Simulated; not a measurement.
Level of theory: DFT PBE, scalar-relativistic, plane waves, PAW. All cells share a 420 eV cutoff and Γ-centred k meshes spaced about 0.3 Å⁻¹ or finer (0.25 for metals, 2π included). No spin polarisation.

Temperature and zero-point effects are left out.

Two relaxed structures of In3Sb2As:

A.

```
CELL_PARAMETERS angstrom
4.55862 0.00000 0.00000
2.26275 6.09170 0.00000
0.49658 2.88064 6.69421
ATOMIC_POSITIONS crystal
In 0.33245 0.84354 0.85268
In 0.94597 0.23929 0.03692
In 0.08202 0.76376 0.40081
Sb 0.69878 0.56197 0.25848
Sb 0.72579 0.11869 0.60990
As 0.36889 0.42819 0.79513
```

B.

```
CELL_PARAMETERS angstrom
5.51173 0.00000 0.00000
-2.75587 4.77330 0.00000
0.00000 0.00000 6.10702
ATOMIC_POSITIONS crystal
In 0.33333 0.66667 0.50000
In 0.66667 0.33333 0.50000
In 0.00000 0.00000 0.00000
Sb 0.33333 0.66667 0.00000
Sb 0.66667 0.33333 0.00000
As 0.00000 0.00000 0.50000
```

Question: Which would you expect to be lower, and how large is the difference?

Answer: A is lower, by 10 meV/atom. A has space group P1 (No. 1), 31.0 Å³/atom and no gap on its mesh; B has space group P6/mmm (No. 191), 26.8 Å³/atom and no gap. Counting In or Sb atoms around As (for each partner element, those within 1.25 times its shortest distance or 1.15 times the sum of covalent radii, where it is the nearest in units of that sum or under 1.3), A has As 5 and B has As 8. A holds Sb–Sb pairs (shortest 2.98 Å); in B the shortest Sb–Sb distance is 3.18 Å, near bonding range too. The lower one is the more open, so pressure narrows the difference. Even the lower one lies +0.03 eV/atom against the reference forms of the elements (uncorrected), so neither is stable at this level. In A, In on its first site has 1 As at 2.84 Å, 3 Sb at 2.95–3.03 Å and 1 In at 3.28 Å; around Sb on its first site lie 4 In at 2.96–3.03 Å and 1 Sb at 2.98 Å; around As lie 4 In at 2.80–2.89 Å and 1 Sb at 2.84 Å; 3 more sites not described. In B, In on a site of symmetry -6m2 has 2 Sb at 3.05 Å, 3 As at 3.18 Å and 3 In at 3.18 Å; Sb has 5 In at 3.05–3.18 Å and 3 Sb at 3.18 Å; As has 8 In at 3.05–3.18 Å; 1 more site not described. Both come from trial cells of a structure search, whose lowest cell (P1, 34.8 Å³/atom) lies 55 meV/atom below the lower of the two.

The k mesh leaves some 4 meV/atom of noise in the energy of each metallic cell. Spin–orbit coupling, which can matter for Sb, is left out. Cells relaxed within their symmetry can be saddle points. Some candidate types were left out of the draw beforehand, so a known form may be missing.

Cost: 3 of the runs behind this (PBE cell relaxation; inputs of 6 atoms) needed 57 s to 12 min of wall time each, on 1 to 4 threads of Arm Neoverse V1. Launch command of the longest: `dft run input.yaml --threads 1 --pin off --max-ram 2560MiB --backend cpu --events-out ev --progress --plain --runs-dir out`. The hosts were shared with other jobs. The program was a development build.
